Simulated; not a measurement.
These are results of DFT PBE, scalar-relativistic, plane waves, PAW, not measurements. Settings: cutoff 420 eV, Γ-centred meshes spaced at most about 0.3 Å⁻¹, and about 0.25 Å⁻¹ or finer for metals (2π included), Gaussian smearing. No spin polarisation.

These are static total energies at zero pressure.

**Question.** Order these relaxed structures of ZrSb4S3 by energy, lowest first, with the energy over the lowest of them.
A.

```cif
data_structure
_symmetry_space_group_name_H-M 'R-3m:H'
_symmetry_Int_Tables_number 166
_cell_length_a 3.7470
_cell_length_b 3.7470
_cell_length_c 54.0904
_cell_angle_alpha 90.000
_cell_angle_beta 90.000
_cell_angle_gamma 120.000
_cell_volume 657.68
loop_
_atom_site_label
_atom_site_type_symbol
_atom_site_symmetry_multiplicity
_atom_site_Wyckoff_symbol
_atom_site_fract_x
_atom_site_fract_y
_atom_site_fract_z
_atom_site_occupancy
Zr1 Zr 3 b 0.33333 0.66667 0.16667 1
Sb1 Sb 6 c 0.00000 0.00000 0.07444 1
Sb2 Sb 6 c 0.00000 0.00000 0.29682 1
S1 S 6 c 0.00000 0.00000 0.19315 1
S2 S 3 a 0.00000 0.00000 0.00000 1
```

B.

```cif
data_structure
_symmetry_space_group_name_H-M 'Pm'
_symmetry_Int_Tables_number 6
_cell_length_a 4.1791
_cell_length_b 3.9094
_cell_length_c 13.1655
_cell_angle_alpha 90.000
_cell_angle_beta 97.251
_cell_angle_gamma 90.000
_cell_volume 213.38
loop_
_atom_site_label
_atom_site_type_symbol
_atom_site_symmetry_multiplicity
_atom_site_Wyckoff_symbol
_atom_site_fract_x
_atom_site_fract_y
_atom_site_fract_z
_atom_site_occupancy
Zr1 Zr 1 a 0.77142 0.00000 0.39526 1
Sb1 Sb 1 b 0.25060 0.50000 0.34268 1
Sb2 Sb 1 b 0.66269 0.50000 0.87748 1
Sb3 Sb 1 a 0.33401 0.00000 0.55767 1
Sb4 Sb 1 a 0.54734 0.00000 0.16162 1
S1 S 1 b 0.85956 0.50000 0.08785 1
S2 S 1 b 0.28535 0.50000 0.68185 1
S3 S 1 a 0.28903 0.00000 0.89559 1
```

C.

```cif
data_structure
_symmetry_space_group_name_H-M 'C2/m'
_symmetry_Int_Tables_number 12
_cell_length_a 5.9769
_cell_length_b 16.0948
_cell_length_c 5.0696
_cell_angle_alpha 90.000
_cell_angle_beta 120.242
_cell_angle_gamma 90.000
_cell_volume 421.31
loop_
_atom_site_label
_atom_site_type_symbol
_atom_site_symmetry_multiplicity
_atom_site_Wyckoff_symbol
_atom_site_fract_x
_atom_site_fract_y
_atom_site_fract_z
_atom_site_occupancy
Zr1 Zr 2 a 0.00000 0.00000 0.00000 1
Sb1 Sb 4 g 0.00000 0.59883 0.00000 1
Sb2 Sb 4 f 0.75000 0.75000 0.50000 1
S1 S 4 g 0.00000 0.84421 0.00000 1
S2 S 2 c 0.00000 0.00000 0.50000 1
```

**Answer.** A (0 meV/atom), C (228 meV/atom), B (262 meV/atom). Forms: A R-3m; C C2/m; B Pm. Counting S or Sb atoms around Zr (for each partner element, those within 1.25 times its shortest distance or 1.15 times the sum of covalent radii, where it is the nearest in units of that sum or under 1.3; a plus sign parts groups by distance over the sum of covalent radii): A has Zr 6; C has Zr 4+4; B has Zr 7. A holds Sb–Sb nets (shortest 2.98 Å); C holds Sb–Sb chains (shortest 2.99 Å) (bonds between like non-metal atoms; other contacts aren't counted). All come from invented guesses.

Weakly bound directions are ill-defined at this level, which has no dispersion term (R-3m), and this can change margins and order among such cells. Spin–orbit coupling, which can matter for Sb, is left out. Cells relaxed within their symmetry can be saddle points. Some candidate types were left out of the draw beforehand, so a known form may be missing.
